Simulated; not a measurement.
Method: DFT PBE, scalar-relativistic, plane waves, PAW. Settings: cutoff 420 eV, Γ-centred meshes spaced at most about 0.3 Å⁻¹, and about 0.25 Å⁻¹ or finer for metals (2π included), Gaussian smearing. No spin polarisation.

Each guess is relaxed in cell and atoms at zero pressure, on a coarse mesh first where it starts far from rest and then on a converged one. The steps can't lower the symmetry of the start, but it can rise. Energies are static (0 K, no zero-point motion).

Two unrelaxed guesses for Al2BP3:

Guess 1.

Space group P-3m1 (No. 164). a = 5.254 Å, b = 5.254 Å, c = 4.354 Å, α = 90.00°, β = 90.00°, γ = 120.00°
| atom | site | symmetry | x | y | z |
| --- | --- | --- | --- | --- | --- |
| Al | 2d | 3m. | 0.6667 | 0.3333 | 0.3121 |
| B | 1b | -3m. | 0.0000 | 0.0000 | 0.5000 |
| P | 3e | .2/m. | 0.5000 | 0.0000 | 0.0000 |

Guess 2.

Space group I-4m2 (No. 119). a = 3.601 Å, b = 3.601 Å, c = 15.278 Å, α = 90.00°, β = 90.00°, γ = 90.00°
| atom | site | symmetry | x | y | z |
| --- | --- | --- | --- | --- | --- |
| Al | 4e | 2mm. | 0.5000 | 0.5000 | 0.1667 |
| B | 2a | -4m2 | 0.0000 | 0.0000 | 0.0000 |
| P | 4f | 2mm. | 0.0000 | 0.5000 | 0.0833 |
| P | 2d | -4m2 | 0.5000 | 0.0000 | 0.2500 |

Question: Where do they end, and which end is lower?

Answer: Guess 2 ends lower, by 1.05 eV/atom. Guess 1: P-3m1 at 17.4 Å³/atom → P6/mmm at 15.2 Å³/atom; Guess 2: I-4m2 at 16.5 Å³/atom → I-4m2 at 17.6 Å³/atom. The shortest distance is 2.31 Å (P–P) in the end of guess 1 and 2.11 Å (B–P) in the end of guess 2. The end of guess 1 holds P–P nets (shortest 2.31 Å); in the end of guess 2 the shortest P–P distance is 3.35 Å. End of guess 1. Conventional cell: a = 4.615 Å, c = 4.951 Å. Around Al lie 3 Al at 2.66 Å, 3 B at 2.66 Å and 6 P at 2.81 Å; B is surrounded by 6 Al at 2.66 Å; P has 4 P at 2.31 Å and 4 Al at 2.81 Å. End of guess 2. Conventional cell: a = 3.623 Å, c = 16.111 Å. Around Al lie 4 P at 2.33–2.35 Å; around B lie 4 P at 2.11 Å; P on a site of symmetry 2mm has 2 B at 2.11 Å and 2 Al at 2.35 Å; 1 more site not described.

Ends held by symmetry can be saddle points.
